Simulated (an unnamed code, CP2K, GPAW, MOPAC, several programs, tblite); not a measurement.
# CaPb₃S₄ (ordering on rocksalt) from semi-empirical methods to plane-wave DFT

CaPb₃S₄, ordered on the rocksalt lattice (Pm-3m) with 8 atoms a cell, relaxed with r2SCAN in the unnamed code, was computed with several methods. It is cubic, Pm-3m (No. 221); conventional cell a = 5.923 Å, 25.97 Å³ an atom. Pb is surrounded by 6 S at 2.96 Å; S is surrounded by 4 Pb at 2.96 Å and 2 Ca at 2.96 Å; Ca is surrounded by 6 S at 2.96 Å; S is surrounded by 6 Pb at 2.96 Å. Spin-unpolarised throughout. Whether this structure exists isn't addressed.

```cif
data_structure
_symmetry_space_group_name_H-M 'Pm-3m'
_symmetry_Int_Tables_number 221
_cell_length_a 5.9228
_cell_length_b 5.9228
_cell_length_c 5.9228
_cell_angle_alpha 90.000
_cell_angle_beta 90.000
_cell_angle_gamma 90.000
_cell_volume 207.77
loop_
_atom_site_label
_atom_site_type_symbol
_atom_site_symmetry_multiplicity
_atom_site_Wyckoff_symbol
_atom_site_fract_x
_atom_site_fract_y
_atom_site_fract_z
_atom_site_occupancy
Pb1 Pb 3 d 0.50000 0.00000 0.00000 1
S1 S 3 c 0.00000 0.50000 0.50000 1
Ca1 Ca 1 b 0.50000 0.50000 0.50000 1
S2 S 1 a 0.00000 0.00000 0.00000 1
```

Gaps and times are for a single point on this cell; volume and bulk modulus come from each method's own relaxation or energy curve at fixed shape. Times are rough, from shared hosts (Arm Neoverse V2), and each method has its own mesh and cell size. A dagger marks a closed or tiny gap in a crystal that DFT finds insulating: a failure of the method or a wrong SCF state. PM6 (MOPAC), PM7 (MOPAC), GFN1-xTB (tblite), GFN2-xTB (tblite) treat a cluster of cells at its zone centre, which samples few k points: where these miss a band edge, the gap comes out too large for that reason alone. Gaps from k meshes are read at a limited set of points (mesh, symmetry points, PBE's band edges), so each method's own least gap may be somewhat smaller. xTB and the PM methods were fitted mostly to molecules, and can miss a solid's gap by electronvolts. Minimal bases can be far off for gaps. GLLB-SC's gap includes the derivative discontinuity. d marks a direct gap, i an indirect one (no mark: not told apart), a dash a value that wasn't computed or didn't pass its checks.

| method | kind | gap (eV) | own volume (Å³/atom) | bulk modulus (GPa) | atoms computed | processor time |
| --- | --- | --- | --- | --- | --- | --- |
| light PBE (260 eV, its own mesh) | light plane-wave | 0.40 d | – | – | 8 | 1.9 s |
| GFN1-xTB (tblite) | tight binding | 0.00† | 23.83 | 93 | 64 | – |
| GFN2-xTB (tblite) | tight binding | 0.70 | – | – | 64 | – |
| PM7 (MOPAC) | semi-empirical | 6.94 | – | – | 64 | – |
| PBE | semilocal | 0.42 d | 26.37 | 54 | 8 | 6.9 s |
| PM6 (MOPAC) | semi-empirical | 3.19 | – | – | 64 | – |
| PBE/SZV (CP2K) | small basis | 0.00† | 24.89 | 73 | 8 | – |
| r2SCAN | semilocal | 0.68 d | 25.97 | 58 | 8 | 16 s |
| PBE/DZVP (CP2K) | small basis | 0.42 d | 26.30 | 54 | 8 | – |
| GLLB-SC (GPAW) | model potential | 1.06 | – | – | 8 | – |

Against r2SCAN (0.68 eV) and with closed or daggered gaps left aside, the nearest gap at the points sampled is that of GFN2-xTB (tblite) (+0.02 eV) and the farthest that of PM7 (MOPAC) (+6.26 eV). r2SCAN is only a yardstick of convenience: semilocal gaps usually lie below measured ones, which GLLB-SC and hybrids aim to mend.

Volumes against r2SCAN's: GFN1-xTB (tblite) -8.2 %, PBE +1.5 %, PBE/SZV (CP2K) -4.2 %, PBE/DZVP (CP2K) +1.3 %.

Spin-orbit coupling is left out; in compounds of Pb, Bi, Tl or Hg it can lower a gap by up to about 1 eV, split its edges or invert the bands.
